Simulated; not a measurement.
Zincblende SrTe, relaxed with r2SCAN, was run in a plane-wave code under altered settings. All numbers are computed, without spin polarisation but where a row says otherwise.

```xyz
2
Lattice="0.0000 3.7248 3.7248 3.7248 0.0000 3.7248 3.7248 3.7248 0.0000" Properties=species:S:1:pos:R:3 pbc="T T T"
Sr    0.0000    0.0000    0.0000
Te    1.8624    1.8624    1.8624
```

The base run's other keys:
```yaml
kpoints:
  mp_grid: { grid: [4, 4, 4] }
hamiltonian:
  xc: hse06
scf:
  occupations: { method: fixed }
  n_extra_bands: 4
```

It takes 12 iterations with 1989 plane waves at 420 eV and 8 k points, and leaves a mean stress of 0.00 GPa. The gap over this mesh is 3.563 eV.

Outcomes, with energy and stress as changes against the base:
```tsv
setting	outcome	ΔF (meV/atom)	Δ mean stress (GPa)	gap on the mesh (eV)	iterations
PBE hybrid, exx coeff 0.2, omega 0.3 1/Å	converged	–	+0.1	3.253	11
PBE hybrid, exx coeff 0.3, omega 0.5 1/Å	converged	–	0.0	3.195	11
PBE hybrid, exx coeff 0.35, omega 0.3 1/Å	converged	–	0.0	3.631	12
PBE hybrid, exx coeff 0.1, omega 0.1 1/Å	converged	–	+0.1	3.198	9
kpoints.mp_grid.grid: [2, 2, 2]	converged	+79	+0.3	3.603	11
basis.ecutwfc: -100	refused	–	–	–	–
```
A dash marks a value that wasn't obtained or can't be compared. Stress is positive in compression.

- PBE hybrid, exx coeff 0.2, omega 0.3 1/Å. That is 20 % exact exchange, screened with ω = 0.3 1/Å, against HSE06's 25 % screened at 0.208 1/Å. The mean stress moves by +0.1 GPa and the gap on the mesh by -0.310 eV (to 3.253). Totals of different functionals aren't comparable.
- PBE hybrid, exx coeff 0.3, omega 0.5 1/Å. That is 30 % exact exchange, screened with ω = 0.5 1/Å, against HSE06's 25 % screened at 0.208 1/Å. The mean stress moves by 0.0 GPa and the gap on the mesh by -0.367 eV (to 3.195). Totals of different functionals aren't comparable.
- PBE hybrid, exx coeff 0.1, omega 0.1 1/Å. That is 10 % exact exchange, screened with ω = 0.1 1/Å, against HSE06's 25 % screened at 0.208 1/Å. The mean stress moves by +0.1 GPa and the gap on the mesh by -0.364 eV (to 3.198). Totals of different functionals aren't comparable. The program warns that on this mesh the truncation of the exchange isn't bounded, so part of the change can be an error of the mesh.
- kpoints.mp_grid.grid: [2, 2, 2]. The free energy moves by +79 meV an atom, the mean stress by +0.3 GPa and the gap on the mesh by +0.040 eV (to 3.603). The mesh is too coarse.
- basis.ecutwfc: -100. The input is refused before any iteration. Error: invalid value for `basis.ecutwfc`: must be finite and > 0; got -100 eV

No spin-orbit coupling is included; it can move band edges with weight on the heavy atoms by tenths of an eV.

The program warns that its thresholds are loose for a hybrid's stress.

The meshes of the hybrids are coarse, so their gaps aren't converged to the digits shown.

Time and hardware: 6 of the runs behind this (inputs of 2 atoms) took 9.2 to 29 s of wall time each (median 27 s), on 4 threads (processor not recorded). Of these: HSE06 single point, 27 s. Launch command: `dft run input.yaml --threads 4 --pin off --max-ram 3686MiB --backend cpu --events-out ev --progress --plain --runs-dir out`. The program was a development build.
